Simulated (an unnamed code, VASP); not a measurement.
## One calculation of ZrS2, two programs

File INCAR:

```
SYSTEM = ZrS2
PREC = Accurate
ENCUT = 520
EDIFF = 1E-6
ISMEAR = 0
SIGMA = 0.04
LREAL = .False.
LASPH = .True.
NELM = 100
ALGO = Fast
ISIF = 2
LWAVE = .False.
LCHARG = .False.
LDIPOL = .True.
IDIPOL = 3
DIPOL = 0.5 0.5 0.635
GGA = PS
NBANDS = 46
```

KPOINTS

```
regular mesh
0
Gamma
  6 6 1
  0 0 0
```

Contents of POSCAR:

```
ZrS2
1.0
    6.2926113513      0.0000000000      0.0000000000
   -3.1463056756      5.4495612864      0.0000000000
    0.0000000000      0.0000000000     24.6400000000
S Zr
6 3
Direct
    0.6666670000      0.6666670000      0.5758378081
    0.3335206872      0.9993279623      0.5758364865
    1.0008591619      0.3335106857      0.5758364213
    0.3338229944      0.3328598164      0.6934182015
    0.9998983845      0.6663604971      0.6934188086
    0.6673238396      1.0002885073      0.6934181118
    0.3336817597      0.6665019552      0.6348920067
    0.0003481663     -0.0001647114      0.6346084529
    0.6670151818      0.3331710171      0.6344288620
```

Input for the unnamed code:

```yaml
crystal:
  lattice:
    - [6.2926113513, 0.0, 0.0]
    - [-3.1463056756, 5.4495612864, 0.0]
    - [0.0, 0.0, 24.64]
  atoms:
    - { symbol: S, position: [0.666667, 0.666667, 0.5758378081] }
    - { symbol: S, position: [0.3335206872, 0.9993279623, 0.5758364865] }
    - { symbol: S, position: [1.0008591619, 0.3335106857, 0.5758364213] }
    - { symbol: Zr, position: [0.3336817597, 0.6665019552, 0.6348920067] }
    - { symbol: Zr, position: [0.0003481663, -0.0001647114, 0.6346084529] }
    - { symbol: Zr, position: [0.6670151818, 0.3331710171, 0.634428862] }
    - { symbol: S, position: [0.3338229944, 0.3328598164, 0.6934182015] }
    - { symbol: S, position: [0.9998983845, 0.6663604971, 0.6934188086] }
    - { symbol: S, position: [0.6673238396, 1.0002885073, 0.6934181118] }
basis:
  ecutwfc: 420
kpoints:
  mp_grid: { grid: [6, 6, 1] }
hamiltonian:
  xc: pbesol
  pseudopotentials: { kind: paw, paw: { folder: soft_1 } }
scf:
  occupations: { method: gaussian, width: 0.04 }
  n_extra_bands: 9
  max_iter: 160
output:
  forces: true
  eigenvalues: true
efield:
  axis: 3
  dipole_correction: true
```

Alike in both runs: task single point; functional PBEsol; k mesh 6 × 6 × 1; occupations gaussian, width 0.04 eV; no spin polarisation.

|  | VASP | unnamed code |
| --- | --- | --- |
| version | VASP 6.6.1 | unnamed code |
| potentials or method | VASP PAW PBE potentials, release 64 (S, Zr_sv) | scalar-relativistic, plane waves, PAW |
| plane-wave cutoff (eV) | 520 | 420 |
| valence electrons in the cell | 72 | 72 |

The unnamed code gave:

* gap on the k mesh at the Fermi level (eV): 1.04
* least direct gap on the mesh (eV): 1.56
* rms of the force components (eV/Å): 0.004

Estimate VASP's values.

gap on the k mesh at the Fermi level (eV): 1.03; least direct gap on the mesh (eV): 1.57; rms of the force components (eV/Å): 0.006.

The functional is the same, so the differences come from potentials, cutoffs and numerics. The unnamed code warned: «pseudo_functional_mismatch».

Caveats: the PAW data sets were made with another functional, which shifts forces and pressure a little (VASP). As with any semilocal functional, this PBEsol gap is likely too small.

How long it took:

- unnamed code: 8 s of wall time on 4 threads of an Intel Xeon Platinum 8488C (Sapphire Rapids), started by `dft run input.yaml --threads 4 --pin off --max-ram 11264MiB --backend cpu --events-out ev --progress --plain --runs-dir out`.

Each run was timed once on a shared host, so it is rough. A run may also have computed things that aren't shown. The unnamed code was a development build. These times show the scale of the cost.
